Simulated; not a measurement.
An ordered 8-atom cell of Al2SbP on the zincblende lattice (P-4m2) at its r2SCAN geometry, run at 2 levels of theory. No magnetic order. The prototype was imposed, so other structures may be more stable.

The PBE+SOC input:
```yaml
crystal:
  lattice:
    - [4.1235409078, 0.0, 0.0]
    - [0.0, 4.1235409078, 0.0]
    - [0.0, 0.0, 11.6066239612]
  atoms:
    - { symbol: P, position: [0.5, 0.0, 0.1099946979] }
    - { symbol: Al, position: [0.5, 0.5, 0.0] }
    - { symbol: P, position: [0.0, 0.5, 0.8900053021] }
    - { symbol: Al, position: [0.0, 0.0, 0.7788905455] }
    - { symbol: Sb, position: [0.5, 0.0, 0.6392259966] }
    - { symbol: Al, position: [0.5, 0.5, 0.5] }
    - { symbol: Sb, position: [0.0, 0.5, 0.3607740034] }
    - { symbol: Al, position: [0.0, 0.0, 0.2211094545] }
kpoints:
  mp_grid: { grid: [6, 6, 2] }
  band_path:
    path:
      - [0.0, 0.0, 0.0]
      - [0.0, 0.5, 0.0]
      - [0.5, 0.5, 0.0]
      - [0.0, 0.0, 0.5]
      - [0.0, 0.5, 0.5]
      - [0.5, 0.5, 0.5]
    npoints: 1
hamiltonian:
  xc: pbe
scf:
  occupations: { method: fermi_dirac, width: 0.02 }
  n_extra_bands: 12
magnetization:
  noncollinear: true
  spin_orbit: true
output:
  forces: true
  stress: true
  eigenvalues: true
```

Main results, then, where recorded, the levels near the gap in eV from the Fermi energy (columns number the bands from 0), one row a point of the path (Γ, X, M, Z, R, A):
```
Crystal: 8 atoms, lattice volume = 197.354 Å³
Symmetry: 8 space group operations + 8 with time reversal
Magnetic group: BNS 115.284 (UNI 944)
```
```
Basis set: ecut = 420 eV, 3879 PW (Γ)
Bands: 64, of which v1, the nominal top of the filled ones, is band 52 counted from 1 (51 counted from 0)
k-points: 20 of 72
Free energy (F): -16637.839073 eV
Fermi energy:    6.607744 eV
--- Forces (eV/Å), atoms counted from 1 ---
  atom   1  P       0.00000      0.00000      0.00142
  atom   2  Al      0.00000      0.00000      0.00000
  atom   3  P       0.00000      0.00000    -0.00142
  atom   4  Al      0.00000      0.00000      0.05981
  atom   5  Sb      0.00000      0.00000      0.00077
  atom   6  Al      0.00000      0.00000      0.00000
  atom   7  Sb      0.00000      0.00000    -0.00077
  atom   8  Al      0.00000      0.00000    -0.05981
--- Stress (GPa, compression-positive) ---
        1.240175       0.000000       0.000000
        0.000000       1.240175       0.000000
        0.000000       0.000000       1.256016
  P = ⅓ Tr σ = 1.2455 GPa (12.455 kbar)
```
```tsv
band_44	band_45	band_46	band_47	band_48	band_49	band_50	band_51	band_52	band_53	band_54	band_55	band_56	band_57
-1.631	-1.631	-1.102	-1.102	-0.649	-0.649	-0.400	-0.400	0.402	0.402	0.486	0.486	1.032	1.032
-1.781	-1.781	-1.767	-1.767	-0.941	-0.941	-0.920	-0.920	0.813	0.813	0.841	0.841	2.277	2.277
-3.067	-3.067	-3.057	-3.057	-2.871	-2.871	-2.856	-2.856	0.513	0.513	0.513	0.513	1.020	1.020
-1.653	-1.653	-1.409	-1.409	-0.976	-0.976	-0.620	-0.620	0.457	0.457	0.509	0.509	1.487	1.487
-2.627	-2.627	-2.588	-2.588	-0.956	-0.956	-0.932	-0.932	1.304	1.304	1.341	1.341	2.105	2.105
-3.521	-3.521	-3.249	-3.249	-3.120	-3.120	-3.069	-3.069	1.323	1.323	1.326	1.326	1.713	1.713
```

The PBE+SOC gap is direct at Γ: 0.80 eV.

Q: In the first input these blocks are replaced (the band path and keys that only write files left aside):
```yaml
kpoints:
  mp_grid: { grid: [4, 4, 2] }
hamiltonian:
  xc: pbe0
scf:
  occupations: { method: fixed }
  n_extra_bands: 6
```
(magnetization left out)
What comes out?

A:
```
Basis set: ecut = 420 eV, 3879 PW (Γ)
Bands: 32, of which v1, the nominal top of the filled ones, is band 26 counted from 1 (25 counted from 0)
k-points: 12 of 32
hybrid outer 1: dexx = +2.579e-2 eV, tail = 6.36e-5 eV
hybrid outer 2: dexx = +4.148e-6 eV, tail = 2.78e-8 eV, Δε = 1.88e-3 eV, ΔF = 3.92e-3 eV/Å
Free energy (F): -16643.936742 eV
Fermi energy:    5.315515 eV
--- Forces (eV/Å), atoms counted from 1 ---
  atom   1  P       0.00000      0.00000      0.00137
  atom   2  Al      0.00000      0.00000      0.00000
  atom   3  P       0.00000      0.00000    -0.00137
  atom   4  Al      0.00000      0.00000    -0.02011
  atom   5  Sb      0.00000      0.00000      0.00940
  atom   6  Al      0.00000      0.00000      0.00000
  atom   7  Sb      0.00000      0.00000    -0.00940
  atom   8  Al      0.00000      0.00000      0.02011
--- Stress (GPa, compression-positive) ---
       -0.065474       0.000000       0.000000
        0.000000      -0.065474       0.000000
        0.000000       0.000000      -0.599278
  P = ⅓ Tr σ = -0.2434 GPa (-2.434 kbar)
```
```tsv
band_22	band_23	band_24	band_25	band_26	band_27	band_28
-1.341	-0.410	0.000	0.000	2.228	2.383	2.988
-1.293	-1.277	-0.423	-0.398	2.743	2.767	4.303
-2.671	-2.655	-2.612	-2.612	2.315	2.315	2.870
-1.064	-1.064	-0.233	-0.233	2.286	2.390	3.380
-2.256	-2.228	-0.425	-0.400	3.274	3.314	4.084
-3.142	-2.985	-2.795	-2.795	3.205	3.205	3.592
```
PBE0 gives a direct gap of 2.23 eV at Γ. The mean pressure at these positions is -0.2 GPa, compression counted positive. (The program warns that its thresholds are loose for a hybrid's stress.)

Small level splittings and stresses of the hybrids carry the error of their coarser meshes.

Totals of different functionals, or with and without spin-orbit coupling, can't be compared.

Only the levels marked +SOC include spin-orbit coupling.

The meshes of the hybrids are coarse, so their gaps aren't converged to the digits shown.

Run times: 5 timed runs behind this (inputs of 8 atoms) took 6.3 to 72 s of wall time each (median 21 s), on 4 threads of Intel Xeon Platinum 8488C (Sapphire Rapids). Of these: PBE band structure, 6.3 s; PBE relaxation, 17 s; r2SCAN relaxation, 23 s; PBE0 single point, 72 s. Launch command: `dft run input.yaml --threads 4 --pin off --max-ram 6451MiB --backend cpu --events-out ev --progress --plain --runs-dir out`. Each time covers all that its run computed. The hosts were shared, and the program was a development build.
